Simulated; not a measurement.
input.yaml

```yaml
crystal:
  lattice:
    - [1.6423811217, 0.0, 0.0]
    - [-0.8211905608, 1.4223437741, 0.0]
    - [0.0, 0.0, 13.1569362448]
  atoms:
    - { symbol: C, position: [0.0, 0.0, 0.0] }
    - { symbol: C, position: [1.0, 1.0, 0.5] }
    - { symbol: C, position: [0.3333333333, 0.6666666667, 0.25] }
    - { symbol: C, position: [0.6666666667, 0.3333333333, 0.75] }
hamiltonian:
  xc: r2scan
  pseudopotentials:
    kind: paw
    paw:
      C: "pseudopotentials/C.paw"
basis:
  ecutwfc: 500
  fft_grid_basis: typed
kpoints:
  mp_grid: { grid: [23, 23, 3], shift: [0, 0, 0] }
magnetization:
  spin_polarized: false
scf:
  occupations: { method: fermi_dirac, width: 0.1 }
  lower_state_search: "off"
output:
  stress: true
```

and its output:

```
Engine: dft, x86_64-unknown-linux-gnu
Pseudopotentials: kind: paw
Pseudopotential: C, paw, valence charge 4, recommended cutoff 500 eV (meta_gga) 
Functional definition: r2SCAN
  parameter k0 = 0.174
  parameter k1 = 0.065
  parameter a1 = 4.9479
  exchange = r2scan_x(k0 = k0, k1 = k1, a1 = a1)
  correlation = r2scan_c
Crystal: 4 atoms, lattice volume = 30.735 Å³
Basis set: ecut = 500 eV, 713 PW (Γ), exchange–correlation on 48×48×384 points (64 copies of the dense FFT grid, shifted against one another)
Bands: 12, of which v1, the nominal top of the filled ones, is band 8 counted from 1 (7 counted from 0)
Symmetry: 24 space group operations
Space group: P63/mmc (ITA 194), of the structure as read, at distance tolerance 3.1e-5 Å
k-points: 112 of 1587
Non-local potential: C, projectors of the file, l = 0: 2, l = 1: 2, l = 2: 1
PAW form: soft (Blöchl's): semilocal exchange-correlation on the pseudo side does not see the compensation charge
PAW frozen core: C, regenerated for the run's functional (the file was generated under x = pbe(κ = 0.804, μ = 0.2195149727645171), c = pbe(β = 0.06672455060314922))
PAW one-centre angular grid: C, 302 points (default); XC on 239 of its mesh's 2573 points in the sphere
Initial density: superposition of atomic densities (neutral atoms: chi_scale 0, normalization atom), corrected by the library's trained network
Initial wavefunctions: pseudopotential atomic-orbital guess
Functional: x = r2scan, c = r2scan; τ floored in thin density (d = 2e-4 eV/Å³)
SCF iter   1: F=-989.700041 eV  HF=-989.686720 eV  |F-HF|=1.33e-2  |Δ(HF+E_count)|=         —  Δρ=1.96e-2  dr2=7.49e-2  dr2_τ=3.86e-1  ethr=1.77e-3  ⟨swp⟩=4.9  Hψ=17388  notcnv=0  defer=18
automatic band count: the SCF goes on with 16 bands, as 12 were too few: the levels above may hold too much charge
SCF iter   2: F=-989.708576 eV  HF=-989.714728 eV  |F-HF|=6.15e-3  |Δ(HF+E_count)|=   2.80e-2  Δρ=1.22e-2  dr2=2.88e-2  dr2_τ=5.22e-4  ethr=4.68e-4  ⟨swp⟩=2.2  Hψ=3851  notcnv=0  defer=237
SCF iter   3: F=-989.713246 eV  HF=-989.713188 eV  |F-HF|=5.76e-5  |Δ(HF+E_count)|=   1.54e-3  Δρ=1.57e-3  dr2=2.53e-4  dr2_τ=3.90e-5  ethr=1.80e-4  ⟨swp⟩=2.1  Hψ=3021  notcnv=0  defer=237
SCF iter   4: F=-989.713290 eV  HF=-989.713253 eV  |F-HF|=3.64e-5  |Δ(HF+E_count)|=   6.51e-5  Δρ=8.34e-4  dr2=8.23e-5  dr2_τ=6.57e-6  ethr=1.58e-6  ⟨swp⟩=2.5  Hψ=2761  notcnv=0  defer=237
SCF iter   5: F=-989.713303 eV  HF=-989.713304 eV  |F-HF|=1.11e-6  |Δ(HF+E_count)|=   5.05e-5  Δρ=9.18e-5  dr2=3.22e-6  dr2_τ=1.97e-7  ethr=5.15e-7  ⟨swp⟩=2.3  Hψ=2437  notcnv=0  defer=237
SCF iter   6: F=-989.713303 eV  HF=-989.713303 eV  |F-HF|=1.40e-7  |Δ(HF+E_count)|=   5.64e-7  Δρ=3.28e-5  dr2=2.49e-7  dr2_τ=3.63e-8  ethr=2.01e-8  ⟨swp⟩=2.7  Hψ=2474  notcnv=0  defer=237
SCF iter   7: F=-989.713303 eV  HF=-989.713303 eV  |F-HF|=3.68e-9  |Δ(HF+E_count)|=   1.50e-7  Δρ=6.45e-6  dr2=4.48e-9  dr2_τ=6.23e-10  ethr=6.25e-10  ⟨swp⟩=4.0  Hψ=4728  notcnv=0
SCF 1 converged in 7 iterations: F = -989.713303 eV  dr2 = 4.48e-9
SCF converged after 7 iterations
Free energy (F): -989.713303 eV
Harris-Foulkes:  -989.713303 eV  (|F-HF|=3.68e-9)
Internal energy: -989.688150 eV  (E = F + TS)
E sigma→0 (E₀):  -989.700727 eV
Entropy (-TS):   -0.025154 eV (-6.288 meV/atom)
Fermi energy:    10.049106 eV
--- Per-component energies (eV) ---
  E_band       = -10.629597
  E_kinetic    = 357.080052
  E_local      = -520.301427  (includes V_loc(G=0)·N_el)
  E_nonlocal   = 106.611824
  E_hartree    = 157.550921
  E_xc         = -187.675101
  E_vxc        = -261.786610  (∫ρ·V_xc dr)
  E_paw        = -400.164023  (= ΣΔE_a)
  E_vpaw       = -22.596066  (= ΣTr[D̂ρ^β])
  E_aug_tail   = 0.000014  (compensation charges beyond the density's cutoff)
  E_vtau       = 15.259998  (kinetic-family band-sum trace: ∫τ·v_τ [+ j·A + Jᵃ·Aᵃ] dr)
  E_ewald      = -502.691315
  E_core_change = -0.099095  (= ΣΔE_core)
  E_smearing   = -0.025154  (= −TS)
  E_closure    = 0.000000  (closes the sum)
  Σ components = -989.713303   (vs F -989.713303, Δ=0.00e0)
--- Stress (GPa, compression-positive) ---
       37.906229      -0.000000      -0.000000
        0.000000      37.906229       0.000000
       -0.000000       0.000000       0.116837
  P = ⅓ Tr σ = 25.3098 GPa (253.098 kbar)
```

Command:

```sh
dft run input.yaml --threads 1 --pin off --max-ram 3584MiB --backend cpu --events-out ev --progress --plain --runs-dir out
```

On 1 thread of Intel(R) Xeon(R) Platinum 8259CL CPU @ 2.50GHz (Skylake/Cascade Lake) (shared host) this took about 11 s of wall time and 10 s of CPU time.
